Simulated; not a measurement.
# Sn3GeO8 (rutile sites, Cmmm) by several functionals

All numbers come from an electronic-structure code. No magnetic order. The prototype was imposed, so other structures may be more stable.

Sn3GeO8 on the sites of the rutile structure (relaxed group Cmmm), relaxed with r2SCAN. It is orthorhombic, Cmmm (No. 65); a = 6.592 Å, b = 6.621 Å, c = 6.244 Å in the conventional setting, 11.36 Å³ an atom. Around Ge lie 6 O at 1.92 Å; around Sn lie 6 O at 2.05–2.07 Å; around O lie 1 Ge at 1.92 Å and 2 Sn at 2.05 Å; around O lie 1 Ge at 1.92 Å and 2 Sn at 2.07–2.08 Å; around Sn lie 6 O at 2.02–2.08 Å; around O lie 3 Sn at 2.02–2.05 Å.

```cif
data_structure
_symmetry_space_group_name_H-M 'Cmmm'
_symmetry_Int_Tables_number 65
_cell_length_a 6.5924
_cell_length_b 6.6210
_cell_length_c 6.2445
_cell_angle_alpha 90.000
_cell_angle_beta 90.000
_cell_angle_gamma 90.000
_cell_volume 272.56
loop_
_atom_site_label
_atom_site_type_symbol
_atom_site_symmetry_multiplicity
_atom_site_Wyckoff_symbol
_atom_site_fract_x
_atom_site_fract_y
_atom_site_fract_z
_atom_site_occupancy
Ge1 Ge 2 b 0.50000 0.00000 0.00000 1
Sn1 Sn 4 k 0.00000 0.00000 0.75671 1
O1 O 4 g 0.20866 0.00000 0.00000 1
O2 O 8 n 0.50000 0.81213 0.76639 1
Sn2 Sn 2 c 0.50000 0.00000 0.50000 1
O3 O 4 h 0.19287 0.00000 0.50000 1
```

Relaxed lattice by functional, symmetry kept:
```csv
functional,k mesh,a (Å),b (Å),c (Å),volume (Å³/atom)
PBE,6×6×4,6.691,6.720,6.319,11.84
r2SCAN,6×6×4,6.592,6.621,6.244,11.36
PBEsol,6×6×4,6.610,6.637,6.268,11.46
```

On this one geometry the levels give:

| level | k mesh | gap (eV) | kind | edges | least direct gap (eV) |
| --- | --- | --- | --- | --- | --- |
| PBE | 6×6×4 | 1.07 | direct | Γ | 1.07 |
| PBE+SOC | 6×6×4 | 1.08 | direct | Γ | 1.08 |
| r2SCAN | 6×6×4 | 1.74 | direct | Γ | 1.74 |

PBE, PBE+SOC: smearing of 0.02 eV; the others have fixed occupations.
Wave cutoffs: 420 eV, 500 eV (r2SCAN). Set aside, since their points miss a band edge that the other levels read or their mesh is too coarse: HSE06, PBE0.

The r2SCAN gap is direct at Γ: 1.74 eV. Spin-orbit coupling changes the PBE gap by 0.00 eV, to 1.08 eV.

For gaps to 0.1 eV, spin-orbit coupling (up to 0.01 eV here) can be left out. Among these functionals the gap stays direct.

r2SCAN (ground state on 4×4×4): The clamped-ion dielectric constant comes out as 4.04, 4.02 and 4.37 along x, y and z. Born charges, averaged over directions: Ge +4.34, Sn +4.26, O -2.14 to -2.13 e. The program notes that the ground state's band table doesn't vouch for all the bands that the response reads.

On the PBEsol cell (a = 6.610 Å, b = 6.637 Å, c = 6.268 Å), with PBEsol: The zone-centre optical frequencies run from 109 to 755 cm⁻¹, none imaginary (the rest of the zone wasn't tested). The long-range field leaves the highest mode where it is. By the program's warning the force constants, and with them frequencies and ε⁰, aren't converged on this mesh. The electronic dielectric tensor ε∞ is 4.63, 4.62 and 4.92 along x, y and z. With the ions relaxed, ε⁰ is 14.1, 15.3 and 11.1 along x, y and z. Born charges, averaged over directions: Ge +4.35, Sn +4.26, O -2.15 to -2.13 e. The program notes that the ground state's band table doesn't vouch for all the bands that the response reads.

Only the levels marked +SOC include spin-orbit coupling.

Time and hardware: 8 timed runs behind this needed 10 s to 2 min of wall time each (median 18 s), on one NVIDIA H100 GPU, with 2 threads of AMD EPYC 7R13 (Zen 3). Among them: r2SCAN single point (12 atoms), 10 s; PBE band structure (12 atoms), 14 s; r2SCAN relaxation (12 atoms), 18 s; PBE relaxation (12 atoms), 18 s; PBEsol relaxation (12 atoms), 22 s; PBEsol phonon run, 2 min. This isn't a like-for-like benchmark. The hosts were shared, and the program was a development build.
